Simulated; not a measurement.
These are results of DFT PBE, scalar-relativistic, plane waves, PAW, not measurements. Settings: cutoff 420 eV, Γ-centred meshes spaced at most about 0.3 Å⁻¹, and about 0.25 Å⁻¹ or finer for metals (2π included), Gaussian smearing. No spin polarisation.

Temperature and zero-point effects are left out.

Compare these two cells of B₃C₂, each relaxed at this level.

1.

```xyz
15
Lattice="2.8717 1.6580 3.9124 -2.8717 1.6580 3.9124 0.0000 -3.3159 3.9124" Properties=species:S:1:pos:R:3 pbc="T T T"
B    -0.8850    0.5109    1.3557
B     0.8850    0.5109    1.3557
B     0.0000   -1.0219    1.3557
B     1.3645    0.7878    4.2078
B     0.0000   -1.5756    4.2078
B     1.5085   -0.8710    7.3005
B    -1.5085   -0.8710    7.3005
B     0.0000    1.7419    7.3005
B    -1.3645    0.7878    4.2078
C    -1.5835    0.9142    2.7001
C     1.5835    0.9142    2.7001
C     0.0000   -1.8284    2.7001
C     0.0000    0.0000    5.9575
C     0.0000    0.0000    4.6426
C     0.0000    0.0000    7.2625
```

2.

```xyz
10
Lattice="-1.3620 1.3620 9.6066 1.3620 -1.3620 9.6066 1.3620 1.3620 -9.6066" Properties=species:S:1:pos:R:3 pbc="T T T"
B     0.0000    0.0000   11.3960
B     0.0000    0.0000    7.8172
B     0.0000    0.0000    0.0000
B     0.0000    0.0000   15.6731
B     0.0000    0.0000    3.5402
B     1.3620    0.0000    4.8033
C     0.0000    1.3620    2.8134
C     1.3620    0.0000    8.6663
C     1.3620    0.0000    0.9403
C     0.0000    1.3620    6.7932
```

**Question.** Which form is favoured at zero pressure, and by what margin per atom?

**Answer.** Cell 1 is lower, by 85 meV/atom. Cell 1 has space group R3m (No. 160), 7.5 Å³/atom and no gap on its mesh; cell 2 has B and C ordered on diamond sites, space group I-4m2 (No. 119), 7.1 Å³/atom and no gap. Counting C atoms around B (those within 1.25 times the shortest such distance or 1.15 times the sum of covalent radii, 1.27 where that leaves under three; the shortest distance is added where it exceeds 1.18 times the sum of covalent radii; a slash parts the counts of unlike sites), cell 1 has B 1/2/3 and cell 2 has B 2/4/8 from 2.8 Å. Cell 1 holds B–B units of three or more atoms (shortest 1.77 Å) and C–C units of three or more atoms (shortest 1.31 Å); cell 2 holds B–B nets (shortest 1.86 Å). The lower one is the more open, so pressure narrows the difference. Even the lower one lies +0.41 eV/atom against the reference forms of the elements (uncorrected), so neither is stable at this level. Both come from invented guesses. The lowest form computed isn't among them: it has space group R-3m (No. 166), 9.4 Å³/atom and lies 212 meV/atom below the best shown.

In R3m an odd number of electrons in the primitive cell allows no gap without spin; a larger cell or a magnetic state could open one. Cells relaxed within their symmetry can be saddle points. Some structure types and database cells were kept out of the candidates from the start, so a known form may be missing.
